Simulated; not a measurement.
Input

```yaml
crystal:
  lattice:
    - [0.0, 4.1864470994, 4.1864470994]
    - [4.1864470994, 0.0, 4.1864470994]
    - [4.1864470994, 4.1864470994, 0.0]
  atoms:
    - { symbol: Cs, position: [0.0, 0.0, 0.0] }
hamiltonian:
  xc: rpbe
  pseudopotentials:
    kind: paw
    paw:
      Cs: "pseudopotentials/Cs.paw"
basis:
  ecutwfc: 420
  fft_grid_basis: typed
kpoints:
  mp_grid: { grid: [8, 8, 8], shift: [0, 0, 0] }
magnetization:
  spin_polarized: false
scf:
  occupations: { method: fermi_dirac, width: 0.1 }
  lower_state_search: "off"
output:
  stress: true
```

Output

```
Engine: dft, aarch64-unknown-linux-gnu
Pseudopotentials: kind: paw
Pseudopotential: Cs, paw, valence charge 9, recommended cutoff 420 eV (normal) 
Functional definition: RPBE
  parameter kappa = 0.804
  parameter beta = 0.06672455060314922
  exchange = rpbe_x(kappa = kappa, mu = beta*pi^2/3)
  correlation = pbe_c(beta = beta)
Crystal: 1 atoms, lattice volume = 146.746 Å³
Basis set: ecut = 420 eV, 2837 PW (Γ)
Bands: 9, of which v1, the nominal top of the filled ones, is band 5 counted from 1 (4 counted from 0)
Symmetry: 48 space group operations
Space group: Fm-3m (ITA 225), of the structure as read, at distance tolerance 5.3e-5 Å
k-points: 29 of 512
Non-local potential: Cs, projectors of the file, l = 0: 3, l = 1: 2, l = 2: 2, l = 3: 2
PAW form: soft (Blöchl's): semilocal exchange-correlation on the pseudo side does not see the compensation charge
PAW frozen core: Cs, regenerated for the run's functional, and the local potential with it (the file was generated under x = pbe(κ = 0.804, μ = 0.2195149727645171), c = pbe(β = 0.06672455060314922))
PAW one-centre angular grid: Cs, 194 points (default); XC on 64 Gauss nodes
Initial density: superposition of atomic densities (neutral atoms: chi_scale 0, normalization atom), corrected by the library's trained network
Initial wavefunctions: pseudopotential atomic-orbital guess
Functional: x = rpbe, c = pbe(β = 0.06672455060314922)
SCF iter   1: F=—  HF=-5680.435401 eV  |F-HF|=—  |Δ(HF+E_count)|=         —  Δρ=9.71e-4  dr2=1.33e-3  ethr=1.77e-3  ⟨swp⟩=6.1  Hψ=2137  notcnv=0
SCF iter   2: F=—  HF=-5680.436749 eV  |F-HF|=—  |Δ(HF+E_count)|=   1.35e-3  Δρ=5.96e-4  dr2=6.69e-4  ethr=1.48e-5  ⟨swp⟩=2.7  Hψ=627  notcnv=0
SCF iter   3: F=—  HF=-5680.437664 eV  |F-HF|=—  |Δ(HF+E_count)|=   9.15e-4  Δρ=1.29e-4  dr2=1.01e-4  ethr=7.44e-6  ⟨swp⟩=2.8  Hψ=391  notcnv=0
SCF iter   4: F=—  HF=-5680.437729 eV  |F-HF|=—  |Δ(HF+E_count)|=   6.50e-5  Δρ=6.38e-5  dr2=2.12e-5  ethr=1.12e-6  ⟨swp⟩=1.7  Hψ=285  notcnv=0
SCF iter   5: F=—  HF=-5680.437738 eV  |F-HF|=—  |Δ(HF+E_count)|=   8.48e-6  Δρ=1.39e-5  dr2=7.31e-7  ethr=2.36e-7  ⟨swp⟩=1.8  Hψ=288  notcnv=0
SCF iter   6: F=-5680.437739 eV  HF=-5680.437739 eV  |F-HF|=8.92e-8  |Δ(HF+E_count)|=   9.72e-7  Δρ=3.75e-6  dr2=4.24e-8  ethr=1.11e-9  ⟨swp⟩=3.2  Hψ=1028  notcnv=0
SCF 1 converged in 6 iterations: F = -5680.437739 eV  dr2 = 4.24e-8
SCF converged after 6 iterations
Free energy (F): -5680.437739 eV
Harris-Foulkes:  -5680.437739 eV  (|F-HF|=8.92e-8)
Internal energy: -5680.394149 eV  (E = F + TS)
E sigma→0 (E₀):  -5680.415944 eV
Entropy (-TS):   -0.043590 eV (-43.590 meV/atom)
Fermi energy:    1.418933 eV
--- Per-component energies (eV) ---
  E_band       = -100.928763
  E_kinetic    = 140.546178
  E_local      = -437.779829  (includes V_loc(G=0)·N_el)
  E_nonlocal   = 29.595928
  E_hartree    = 155.577763
  E_xc         = -173.271109
  E_vxc        = -124.282263  (∫ρ·V_xc dr)
  E_paw        = -5075.667311  (= ΣΔE_a)
  E_vpaw       = -20.162558  (= ΣTr[D̂ρ^β])
  E_aug_tail   = -0.000001  (compensation charges beyond the density's cutoff)
  E_ewald      = -319.343069
  E_core_change = -0.052699  (= ΣΔE_core)
  E_smearing   = -0.043590  (= −TS)
  E_closure    = -0.000000  (closes the sum)
  Σ components = -5680.437739   (vs F -5680.437739, Δ=0.00e0)
--- Stress (GPa, compression-positive) ---
       -0.136258       0.000000       0.000000
       -0.000000      -0.136258       0.000000
       -0.000000      -0.000000      -0.136258
  P = ⅓ Tr σ = -0.1363 GPa (-1.363 kbar)
```

Launched by

```sh
dft run input.yaml --threads 2 --pin off --max-ram 5120MiB --backend cpu --events-out ev --progress --plain --runs-dir out
```

On 2 threads of Arm Neoverse V2 (shared host) this took about 1.4 s of wall time and 2.3 s of CPU time, with 0.35 GiB at the peak.
